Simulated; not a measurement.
## A trial form of BaBi3

The calculation used DFT PBE, scalar-relativistic, plane waves, PAW. Cutoff 420 eV, Gaussian smearing, Γ-centred meshes. Cell and atoms relax first on a coarse mesh and then on a finer one. In between, the cell is made exact in the group found at 0.06 Å. In metals the finer mesh still leaves noise of several meV/atom or more. The steps can't lower the symmetry of their start. No spin polarisation.

Recipe of this trial structure of BaBi3: 4-, 6-connected net of one element, guests in its cages (P4/mmm, No. 123) (guest Ba). The dimensions are guesses.

```cif
data_structure
_symmetry_space_group_name_H-M 'P4/mmm'
_symmetry_Int_Tables_number 123
_cell_length_a 6.0915
_cell_length_b 6.0915
_cell_length_c 2.8457
_cell_angle_alpha 90.000
_cell_angle_beta 90.000
_cell_angle_gamma 90.000
_cell_volume 105.59
loop_
_atom_site_label
_atom_site_type_symbol
_atom_site_symmetry_multiplicity
_atom_site_Wyckoff_symbol
_atom_site_fract_x
_atom_site_fract_y
_atom_site_fract_z
_atom_site_occupancy
Ba1 Ba 1 d 0.50000 0.50000 0.50000 1
Bi1 Bi 1 a 0.00000 0.00000 0.00000 1
Bi2 Bi 2 f 0.00000 0.50000 0.00000 1
```

The zero of energy is the elements' standard structures at the same level; no fitted shifts are applied.

Task: Where does the relaxation end?

Result: The symmetry stays P4/mmm (No. 123). The volume per atom grows by 40.0 %, from 26.4 to 36.9 Å³. The shortest distance goes from 2.85 Å (Ba–Ba and Bi–Bi) to 3.27 Å (Bi–Bi). The ratio c/a of the conventional cell changes by a factor of 1.13. The energy falls by about 0.74 eV/atom (the start's value is from the coarse mesh). Conventional cell: a = 6.540 Å, c = 3.456 Å. Ba has 2 Ba at 3.46 Å and 8 Bi at 3.70 Å; around Bi on a site of symmetry 4/mmm lie 6 Bi at 3.27–3.46 Å; Bi on a site of symmetry mmm has 4 Bi at 3.27–3.46 Å and 4 Ba at 3.70 Å.

```cif
data_structure
_symmetry_space_group_name_H-M 'P4/mmm'
_symmetry_Int_Tables_number 123
_cell_length_a 6.5399
_cell_length_b 6.5399
_cell_length_c 3.4556
_cell_angle_alpha 90.000
_cell_angle_beta 90.000
_cell_angle_gamma 90.000
_cell_volume 147.80
loop_
_atom_site_label
_atom_site_type_symbol
_atom_site_symmetry_multiplicity
_atom_site_Wyckoff_symbol
_atom_site_fract_x
_atom_site_fract_y
_atom_site_fract_z
_atom_site_occupancy
Ba1 Ba 1 d 0.50000 0.50000 0.50000 1
Bi1 Bi 1 a 0.00000 0.00000 0.00000 1
Bi2 Bi 2 f 0.00000 0.50000 0.00000 1
```

Task: How does it come out in energy, and is it a metal?

Result: The energy over the elements is −0.37 eV/atom and the gap on the 8×8×14 mesh of the 4-atom cell is 0 eV (a metal).

A negative formation energy is needed for stability but isn't enough: competing phases decide.

The last run used Gaussian smearing of 0.10 eV. Spin–orbit coupling, which can matter for Bi, is left out. A structure relaxed within its symmetry needn't be a true minimum. In all, the 3 runs took 8 min on 1 thread of Intel(R) Xeon(R) Processor @ 2.50GHz (Skylake/Cascade Lake), on a shared host.
